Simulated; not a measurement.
Theory: DFT PBE, scalar-relativistic, plane waves, PAW. Settings: cutoff 420 eV, Γ-centred meshes spaced at most about 0.3 Å⁻¹, and about 0.25 Å⁻¹ or finer for metals (2π included), Gaussian smearing. Spin is collinear.

These are static total energies at zero pressure.

Two relaxed structures of VTe₆Mo₂:

A. (parallel moments up to 1.0 μB)

```yaml
crystal:
  lattice:
    - [3.57072, 0.00000, 0.00000]
    - [-1.78536, 3.09233, 0.00000]
    - [0.00000, 0.00000, 28.36455]
  atoms:
    - { symbol: V, position: [0.00000, 0.00000, 0.00000] }
    - { symbol: Te, position: [0.66667, 0.33333, 0.93790] }
    - { symbol: Te, position: [0.00000, 0.00000, 0.66882] }
    - { symbol: Te, position: [0.00000, 0.00000, 0.20407] }
    - { symbol: Te, position: [0.00000, 0.00000, 0.79593] }
    - { symbol: Te, position: [0.00000, 0.00000, 0.33118] }
    - { symbol: Te, position: [0.66667, 0.33333, 0.06211] }
    - { symbol: Mo, position: [0.66667, 0.33333, 0.73236] }
    - { symbol: Mo, position: [0.66667, 0.33333, 0.26764] }
```

B. (parallel moments up to 0.8 μB)

```yaml
crystal:
  lattice:
    - [3.54081, 0.00000, 0.00000]
    - [-1.77040, 3.06643, 0.00000]
    - [0.00000, 0.00000, 23.12058]
  atoms:
    - { symbol: V, position: [0.00000, 0.00000, 0.50000] }
    - { symbol: Te, position: [0.66667, 0.33333, 0.08794] }
    - { symbol: Te, position: [0.66667, 0.33333, 0.42406] }
    - { symbol: Te, position: [0.66667, 0.33333, 0.75250] }
    - { symbol: Te, position: [0.33333, 0.66667, 0.91206] }
    - { symbol: Te, position: [0.33333, 0.66667, 0.24750] }
    - { symbol: Te, position: [0.33333, 0.66667, 0.57594] }
    - { symbol: Mo, position: [0.00000, 0.00000, 0.83227] }
    - { symbol: Mo, position: [0.00000, 0.00000, 0.16773] }
```

Question: Which would you expect to be lower, and how large is the difference?

Answer: A is lower, by 116 meV/atom. A has space group P-6m2 (No. 187), 34.8 Å³/atom and a gap of 0.05 eV on its mesh; B has space group P-3m1 (No. 164), 27.9 Å³/atom and no gap. Counting Te atoms around Mo and V (those within 1.25 times the shortest such distance or 1.15 times the sum of covalent radii), A and B both have V 6, Mo 6. Both come from invented guesses. Shaken at random and relaxed again, A came back.

No dispersion correction is applied, so the spacing and binding between layers, chains or molecules are poorly described (P-6m2, P-3m1), and this can change margins and order among such cells. These runs have no spin–orbit coupling, which can matter for Te. The magnetic state reached may not be the lowest. Cells without such a test can be saddle points. Some types were kept out of the candidates beforehand, so the set may lack a known form.
